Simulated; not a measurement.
Two states of Cr₄Cu₂O₇

```xyz
13
Lattice="-3.0554 2.9437 3.9506 3.1067 -3.0600 4.0806 3.0168 3.0213 -4.0408" Properties=species:S:1:pos:R:3 pbc="T T T"
O     1.6492    0.0006    0.6028
O     3.1906    1.3968    3.1760
O     4.3711    0.0610    1.1464
O     2.8899   -1.3722    3.1746
O     3.0164    1.6682   -1.2738
O     1.4690    0.2049    4.7964
O    -0.0736    1.2934    3.0255
Cu    3.0193    2.8643   -3.8103
Cu   -0.0473    3.0041    1.9418
Cr    3.0268    1.5453    1.0009
Cr    1.5823    2.8062   -0.8741
Cr   -0.0211    1.3518    5.1937
Cr    1.6814   -0.0093    2.8932
```

Method: r2SCAN; PAW, plane waves to 500 eV, 4×4×4 (shifted by 0.5, 0.5, 0 steps) mesh, fermi-dirac occupations (width 0.1 eV), atoms fixed. The cell carries a charge of +1 e on a uniform background.

State A: Cu8 up, Cu9 down, Cr10 up, Cr11 up, Cr12 down, Cr13 down (collinear spin). State B: Cu8 up, Cu9 up, Cr10 up, Cr11 down, Cr12 up, Cr13 down (collinear spin).

Q: Which state is lower, and how do they differ?

A: State B is lower by 3.4 meV an atom at zero smearing. So small a gap isn't resolved on this mesh where a state is a metal.

```
state  free energy (meV/atom)  largest moment in a small sphere (μB)  net moment (μB/cell)           gap on mesh (eV)  pressure (GPa)  largest force (eV/Å)
    A                     3.5                                   2.59                  1.36  0.04 (under the smearing)             n/a                  6.17
    B                     0.0                                   2.59                  2.72                       0.10             n/a                  6.34
```

Origin: a cell with a point defect, so it need not be a known compound. Caveats: semilocal functionals often miss the gap of such magnets; the k mesh is coarse if the cell is a metal; atoms or cell far from equilibrium; charged cell with a uniform background; the gap is not wide against the smearing.

Of two timed runs behind this (inputs of 13 atoms), the shorter took 1.8 min of wall time and the longer 2.3 min, on 2 threads (processor not recorded). The program was a development build.
